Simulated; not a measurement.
Input

```yaml
crystal:
  lattice:
    - [0.0, 2.2520033402, 2.2520033402]
    - [2.2520033402, 0.0, 2.2520033402]
    - [2.2520033402, 2.2520033402, 0.0]
  atoms:
    - { symbol: Co, position: [0.0, 0.0, 0.0], spin: -1.459 }
    - { symbol: Co, position: [0.5, 0.5, 0.5], spin: -1.459 }
hamiltonian:
  xc: lda
  pseudopotentials:
    kind: paw
    paw:
      Co: "pseudopotentials/Co.paw"
basis:
  ecutwfc: 420
  fft_grid_basis: typed
kpoints:
  mp_grid: { grid: [14, 14, 14], shift: [0, 0, 0] }
magnetization:
  spin_polarized: true
scf:
  occupations: { method: fermi_dirac, width: 0.05 }
  lower_state_search: "off"
output:
  stress: true
```

Terminal output

```
Warning: the record states the generating functional pbe (its physics header spells it `PBE`), which answers neither for hamiltonian.xc's functional nor for the lda family's — results may be inconsistent (PPs are generated against a specific XC)
Engine: dft, x86_64-unknown-linux-gnu
Pseudopotentials: kind: paw
Pseudopotential: Co, paw, valence charge 17, recommended cutoff 420 eV (normal) 
Functional definition: SPW92
  exchange = slater_x
  correlation = pw_c
Crystal: 2 atoms, lattice volume = 22.842 Å³
Basis set: ecut = 420 eV, 459 PW (Γ)
Bands: 23, of which v1, the nominal top of the filled ones, is band 17 counted from 1 (16 counted from 0)
Symmetry: 96 space group operations
Space group: Pm-3m (ITA 221), of the structure as read, at distance tolerance 2.8e-5 Å
Magnetic group: BNS 221.92 (UNI 1594), of the structure as read, at distance tolerance 2.8e-5 Å
k-points: 104 of 2744
Non-local potential: Co, projectors of the file, l = 0: 3, l = 1: 2, l = 2: 3, l = 3: 1
PAW form: soft (Blöchl's): semilocal exchange-correlation on the pseudo side does not see the compensation charge
PAW frozen core: Co, regenerated for the run's functional, and the local potential with it (the file was generated under x = pbe(κ = 0.804, μ = 0.2195149727645171), c = pbe(β = 0.06672455060314922))
PAW one-centre angular grid: Co, 590 points (default); XC on 64 Gauss nodes
Initial density: superposition of atomic densities (chi_scale 0.1, normalization cell)
Starting moments: Σ|m| = 2.918 μB on 2 of 2 sites
Initial wavefunctions: pseudopotential atomic-orbital guess
Functional: x = slater, c = lda
iter 1 solved again at ethr=1.69e-4 eV; its pass at ethr=3.10e-3 eV (dr2=5.74e-2 eV) is discarded
SCF iter   1: F=—  HF=-10123.688202 eV  |F-HF|=—  |Δ(HF+E_count)|=         —  Δρ=4.10e-2 (↑4.10e-2 ↓3.20e-2)  dr2=5.81e-2  dr2_m=2.59e-1  M=-2.912 μB ∫|m|=2.924 μB  β_m=1.00  ethr=1.69e-4  ⟨swp⟩=1.0  Hψ=24523  notcnv=0
spin=Collinear: Kerker preconditioning applied to the charge; magnetization (m = ρ↑ − ρ↓) channel mixes plain (no charge-response kernel on spin).
SCF iter   2: F=—  HF=-10123.659734 eV  |F-HF|=—  |Δ(HF+E_count)|=   2.85e-2  Δρ=1.24e-2 (↑1.24e-2 ↓8.59e-3)  dr2=3.88e-2  dr2_m=8.19e-3  M=-2.929 μB ∫|m|=2.972 μB  β_m=1.00  ethr=1.69e-4  ⟨swp⟩=2.0  Hψ=8723  notcnv=0
SCF iter   3: F=—  HF=-10123.701155 eV  |F-HF|=—  |Δ(HF+E_count)|=   4.14e-2  Δρ=8.24e-3 (↑3.40e-3 ↓8.24e-3)  dr2=1.34e-2  dr2_m=1.43e-3  M=-2.947 μB ∫|m|=2.999 μB  β_m=1.00  ethr=1.14e-4  ⟨swp⟩=2.1  Hψ=9620  notcnv=0  defer=1
SCF iter   4: F=—  HF=-10123.738574 eV  |F-HF|=—  |Δ(HF+E_count)|=   3.74e-2  Δρ=7.49e-3 (↑2.80e-3 ↓7.49e-3)  dr2=1.03e-2  dr2_m=1.38e-3  M=-2.968 μB ∫|m|=3.025 μB  β_m=1.00  ethr=3.93e-5  ⟨swp⟩=1.0  Hψ=4791  notcnv=0  defer=1
SCF iter   5: F=—  HF=-10123.751292 eV  |F-HF|=—  |Δ(HF+E_count)|=   1.27e-2  Δρ=2.78e-3 (↑1.17e-3 ↓2.78e-3)  dr2=5.04e-4  dr2_m=6.35e-4  M=-2.984 μB ∫|m|=3.044 μB  β_m=1.00  ethr=3.03e-5  ⟨swp⟩=2.0  Hψ=7545  notcnv=0  defer=1
SCF iter   6: F=—  HF=-10123.763380 eV  |F-HF|=—  |Δ(HF+E_count)|=   1.21e-2  Δρ=1.55e-3 (↑1.47e-3 ↓1.55e-3)  dr2=5.62e-5  dr2_m=4.28e-4  M=-2.999 μB ∫|m|=3.062 μB  β_m=1.00  ethr=1.48e-6  ⟨swp⟩=2.0  Hψ=8643  notcnv=0  defer=1
SCF iter   7: F=—  HF=-10123.770747 eV  |F-HF|=—  |Δ(HF+E_count)|=   7.37e-3  Δρ=1.25e-3 (↑1.25e-3 ↓1.24e-3)  dr2=1.92e-5  dr2_m=3.08e-4  M=-3.012 μB ∫|m|=3.077 μB  β_m=1.00  ethr=1.65e-7  ⟨swp⟩=2.0  Hψ=8616  notcnv=0  defer=1
SCF iter   8: F=—  HF=-10123.775074 eV  |F-HF|=—  |Δ(HF+E_count)|=   4.33e-3  Δρ=1.41e-3 (↑1.41e-3 ↓5.62e-4)  dr2=1.07e-4  dr2_m=1.92e-4  M=-3.023 μB ∫|m|=3.089 μB  β_m=1.00  ethr=5.64e-8  ⟨swp⟩=2.9  Hψ=10097  notcnv=0  defer=1
SCF iter   9: F=—  HF=-10123.777465 eV  |F-HF|=—  |Δ(HF+E_count)|=   2.39e-3  Δρ=9.21e-4 (↑9.21e-4 ↓6.20e-4)  dr2=2.12e-5  dr2_m=1.16e-4  M=-3.031 μB ∫|m|=3.098 μB  β_m=1.00  ethr=5.64e-8  ⟨swp⟩=2.0  Hψ=8497  notcnv=0  defer=1
SCF iter  10: F=—  HF=-10123.778944 eV  |F-HF|=—  |Δ(HF+E_count)|=   1.48e-3  Δρ=6.68e-4 (↑6.68e-4 ↓5.34e-4)  dr2=4.04e-6  dr2_m=7.34e-5  M=-3.037 μB ∫|m|=3.105 μB  β_m=0.30  ethr=5.64e-8  ⟨swp⟩=2.0  Hψ=8487  notcnv=0  defer=1
Mixer restart at iter 10: flushing history
spin-set hold released at iteration 10 (site moments contracting): the magnetisation degrees of freedom join the quasi-Newton model from the next iteration; the mixer history was flushed
SCF iter  11: F=—  HF=-10123.780018 eV  |F-HF|=—  |Δ(HF+E_count)|=   1.07e-3  Δρ=9.72e-4 (↑9.72e-4 ↓8.39e-4)  dr2=5.42e-6  dr2_m=1.68e-4  M=-3.042 μB ∫|m|=3.111 μB  β_m=0.54  ethr=1.19e-8  ⟨swp⟩=2.0  Hψ=8446  notcnv=0  defer=1
SCF iter  12: F=—  HF=-10123.781263 eV  |F-HF|=—  |Δ(HF+E_count)|=   1.25e-3  Δρ=1.01e-3 (↑1.01e-3 ↓9.80e-4)  dr2=2.79e-6  dr2_m=2.04e-4  M=-3.060 μB ∫|m|=3.132 μB  β_m=0.82  ethr=1.19e-8  ⟨swp⟩=3.1  Hψ=11053  notcnv=0  defer=1
SCF iter  13: F=—  HF=-10123.781304 eV  |F-HF|=—  |Δ(HF+E_count)|=   4.12e-5  Δρ=3.62e-5 (↑3.62e-5 ↓1.72e-5)  dr2=3.74e-8  dr2_m=1.26e-7  M=-3.070 μB ∫|m|=3.143 μB  β_m=0.91  ethr=2.94e-10  ⟨swp⟩=3.5  Hψ=20810  notcnv=0
SCF iter  14: F=—  HF=-10123.781304 eV  |F-HF|=—  |Δ(HF+E_count)|=   2.45e-7  Δρ=4.86e-5 (↑4.40e-5 ↓4.86e-5)  dr2=9.78e-7  dr2_m=8.93e-9  M=-3.070 μB ∫|m|=3.143 μB  β_m=0.81  ethr=1.10e-10  ⟨swp⟩=4.4  Hψ=16020  notcnv=0
SCF iter  15: F=-10123.781304 eV  HF=-10123.781304 eV  |F-HF|=6.95e-8  |Δ(HF+E_count)|=   2.19e-7  Δρ=1.39e-5 (↑1.39e-5 ↓9.35e-6)  dr2=4.43e-8  dr2_m=2.62e-9  M=-3.070 μB ∫|m|=3.143 μB  ethr=1.10e-10  ⟨swp⟩=2.5  Hψ=17519  notcnv=0
SCF 1 converged in 15 iterations: F = -10123.781304 eV  dr2 = 4.43e-8
SCF converged after 15 iterations
Magnetization: -3.0702 μB (15.4649 up, 18.5351 down)
Absolute magnetization: 3.1428 μB (∫|ρ↑−ρ↓|, with the PAW one-centre terms)
Spin contamination: 0.0211 ħ² per cell (⟨S²⟩ above its minimum at these occupations)
Per-site moments (μB) at R_I (Å): [(-1.522687788327126, 0.9289513778325), (-1.522687788327126, 0.9289513778325)]
Free energy (F): -10123.781304 eV
Harris-Foulkes:  -10123.781304 eV  (|F-HF|=6.95e-8)
Internal energy: -10123.756041 eV  (E = F + TS)
E sigma→0 (E₀):  -10123.768672 eV
Entropy (-TS):   -0.025263 eV (-12.632 meV/atom)
Fermi energy:    17.321181 eV
--- Per-component energies (eV) ---
  E_band       = -530.420444
  E_kinetic    = 912.748633
  E_local      = -6017.793831  (includes V_loc(G=0)·N_el)
  E_nonlocal   = 925.875222
  E_hartree    = 2523.536814
  E_xc         = -314.834175
  E_vxc        = -408.720560  (∫ρ·V_xc dr)
  E_paw        = -2911.057336  (= ΣΔE_a)
  E_vpaw       = -989.624753  (= ΣTr[D̂ρ^β])
  E_aug_tail   = 0.000060  (compensation charges beyond the density's cutoff)
  E_ewald      = -5243.067930
  E_core_change = 0.836501  (= ΣΔE_core)
  E_smearing   = -0.025263  (= −TS)
  E_closure    = 0.000000  (closes the sum)
  Σ components = -10123.781304   (vs F -10123.781304, Δ=0.00e0)
--- Stress (GPa, compression-positive) ---
        0.985990       0.000000       0.000000
       -0.000000       0.985990      -0.000000
        0.000000      -0.000000       0.985990
  P = ⅓ Tr σ = 0.9860 GPa (9.860 kbar)
```

Command:

```sh
dft run input.yaml --threads 2 --pin off --max-ram 5120MiB --backend cpu --events-out ev --progress --plain --runs-dir out
```

On 2 threads of Intel(R) Xeon(R) Platinum 8488C (Sapphire Rapids) (shared host) this took about 5.7 s of wall time and 10 s of CPU time.
